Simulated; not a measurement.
Theory: DFT PBE, scalar-relativistic, plane waves, PAW. All cells share a 420 eV cutoff and Γ-centred k meshes spaced at most about 0.3 Å⁻¹ (about 0.25 or finer for metals, 2π included). No spin polarisation in the final relaxations.

All energies are static (0 K, no zero-point motion).

Two relaxed structures of Ta2Si3:

A.

```
Ta Si
1.0
     5.15381    0.00000    0.00000
    -2.57690    4.46333    0.00000
     0.00000    0.00000    4.33238
Ta Si
2 3
Cartesian
  0.0000 2.9756 2.1662
  2.5769 1.4878 2.1662
  2.5769 0.0000 0.0000
  -1.2885 2.2317 0.0000
  1.2885 2.2317 0.0000
```

B.

```
Ta Si
1.0
     4.47784    0.00000    0.00000
    -2.23892    3.87793    0.00000
     0.00000    0.00000    5.19794
Ta Si
2 3
Direct
  0.33333 0.66667 0.11212
  0.66667 0.33333 0.88788
  0.00000 0.00000 0.00000
  0.33333 0.66667 0.61150
  0.66667 0.33333 0.38850
```

**Question.** Which is lower in energy, and by how much?

**Answer.** B is lower, by 63 meV/atom. A has space group P6/mmm (No. 191), 19.9 Å³/atom and no gap on its mesh; B has space group P-3m1 (No. 164), 18.1 Å³/atom and no gap. Counting Si atoms around Ta (those within 1.25 times the shortest such distance or 1.15 times the sum of covalent radii; a plus sign parts nearer from farther groups), A has Ta 6 and B has Ta 5+3. The denser one is the lower, and pressure would at first widen the difference. In A, Ta is surrounded by 6 Si at 2.63 Å and 3 Ta at 2.98 Å; Si is surrounded by 4 Si at 2.58 Å and 4 Ta at 2.63 Å. In B, around Ta lie 5 Si at 2.60–2.65 Å, 3 Ta at 2.84 Å and 3 Si at 2.96 Å; Si on a site of symmetry -3m is surrounded by 6 Ta at 2.65 Å and 6 Si at 3.28 Å; Si on a site of symmetry 3m is surrounded by 2 Ta at 2.60 Å, 3 Si at 2.83 Å, 3 Ta at 2.96 Å and 3 Si at 3.28 Å. Both come from invented guesses. A third cell relaxed alike, in C2/m, lies 242 meV/atom below the lower of the two; the P-3m1 cell fell into it when its atoms were moved at random.

These runs have no spin–orbit coupling, which can matter for Ta. Cells relaxed within their symmetry can be saddle points.

Cost: 3 of the runs behind this (PBE cell relaxation; inputs of 5 atoms) needed 59 s to 2.3 min of wall time each, on one thread of Arm Neoverse V2. Launch command: `dft run input.yaml --threads 1 --pin off --max-ram 2560MiB --backend cpu --events-out ev --progress --plain --runs-dir out`. The hosts were shared, and the program was a development build.
